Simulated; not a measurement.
A crystal relaxed with r2SCAN has space group Pm (No. 6) and a = 5.139 Å, b = 3.163 Å, c = 5.477 Å, β = 90.0°.

| atom | site | x | y | z |
| --- | --- | --- | --- | --- |
| Xx | 1a | 0.0021 | 0.0000 | 0.6673 |
| Ga | 1b | 0.0014 | 0.5000 | 0.1662 |
| Ga | 1b | 0.5008 | 0.5000 | 0.8315 |
| Ga | 1a | 0.5007 | 0.0000 | 0.3351 |
| N | 1a | 0.6333 | 0.0000 | 0.6673 |
| N | 1b | 0.6218 | 0.5000 | 0.1662 |
| N | 1b | 0.1189 | 0.5000 | 0.8259 |
| N | 1a | 0.1210 | 0.0000 | 0.3406 |

r2SCAN gives a direct gap of 2.89 eV at Γ. With PBE the gap is 2.43 eV and direct, at Γ. Meshes: r2SCAN 6×8×6, PBE 6×8×6. r2SCAN's ε∞ is 5.2, 5.0 and 5.0 along x, y and z.

Task: Which element is Xx?
A. Tl
B. In
C. B
D. Al

Result: D. Xx is Al: an ordered 8-atom cell of AlGa3N4 on the wurtzite lattice (Pm). Around Al lie 4 N at 1.89–1.90 Å; around Ga lie 4 N at 1.95–1.96 Å; around Ga lie 4 N at 1.94–1.96 Å; around Ga lie 4 N at 1.94–1.95 Å; around N lie 1 Al at 1.90 Å and 3 Ga at 1.94 Å; around N lie 4 Ga at 1.94–1.95 Å; around N lie 2 Al at 1.90 Å and 2 Ga at 1.96 Å; around N lie 1 Al at 1.89 Å and 3 Ga at 1.95 Å.

Note: simulated data, non-magnetic, for a generated structure that need not be the stable one.

For a response run the program warns that the ground state's bands aren't all converged, so ε∞ carries an extra error.

Timing: 5 timed runs behind this (inputs of 8 atoms) needed 20 s to 2.6 min of wall time each (median 52 s), on 2 threads of AMD EPYC 7R13 (Zen 3), plus one NVIDIA H100 GPU for one of the runs. For example: PBE band structure, 20 s on 2 threads; PBE relaxation, 78 s on 2 threads. This isn't a like-for-like benchmark. The hosts were shared, so the times are rough. The program was a development build.
